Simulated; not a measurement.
Structure search: one CuF candidate

These are results of DFT PBE, scalar-relativistic, plane waves, PAW, not measurements. Cutoff 420 eV, Gaussian smearing, Γ-centred meshes. In-plane cell and atoms relax first on a coarse mesh and then on a finer one. In metals the finer mesh still leaves noise of several meV/atom or more. The steps can't lower the symmetry of their start. Collinear spin, starting moments Cu 1.0 μB; they died out on the coarse mesh, so the last step has no spin.

The guess for CuF was made by a generator: random sheet by layer group and Wyckoff sites. Its size is a rough estimate.

Only a and b repeat, and vacuum parts the sheet from its images along c.

```yaml
crystal:
  periodic: [true, true, false]
  lattice:
    - [3.70602, 0.00000, 0.00000]
    - [-1.85301, 3.20951, 0.00000]
    - [0.00000, 0.00000, 14.00000]
  atoms:
    - { symbol: Cu, position: [0.66667, 0.33333, 0.50000] }
    - { symbol: F, position: [0.33333, 0.66667, 0.50000] }
```

Formation energies are uncorrected and refer to the elements' standard structures at the same level (F₂ as a molecule).

Question: Where does the relaxation end?

Answer: The symmetry stays p-6m2 (No. 78). The area per atom shrinks by 12.0 %, from 5.9 to 5.2 Å². The shortest distance goes from 2.14 Å (Cu–F) to 2.01 Å (Cu–F). The program sets the height of the box itself, so the height of the cell differs between start and end. In-plane cell: a = 3.477 Å, b = 3.477 Å, γ = 120.0°, thickness 0.00 Å between the outermost nuclei. Cu at height 0.00 Å has 3 F at 2.01 Å; F at height 0.00 Å has 3 Cu at 2.01 Å.

```
Cu F
1.0
     3.47684    0.00000    0.00000
    -1.73842    3.01103    0.00000
     0.00000    0.00000   23.80000
Cu F
1 1
Direct
  0.66667 0.33333 0.29412
  0.33333 0.66667 0.29412
```

Question: Give its energy and gap.

Answer: The formation energy is −0.71 eV/atom and the gap on the 18×18×1 mesh of the 2-atom cell is 0 eV (a metal).

It lies below the elements, which doesn't yet make it stable against other compounds or structures.

The last run used Gaussian smearing of 0.10 eV. In such compounds of Cu a zero gap at this level may well be an artefact, since no Hubbard U is applied. A structure relaxed within its symmetry needn't be a true minimum. In all, the 3 runs took 2.5 min on 1 thread of Arm Neoverse V1, on a shared host.
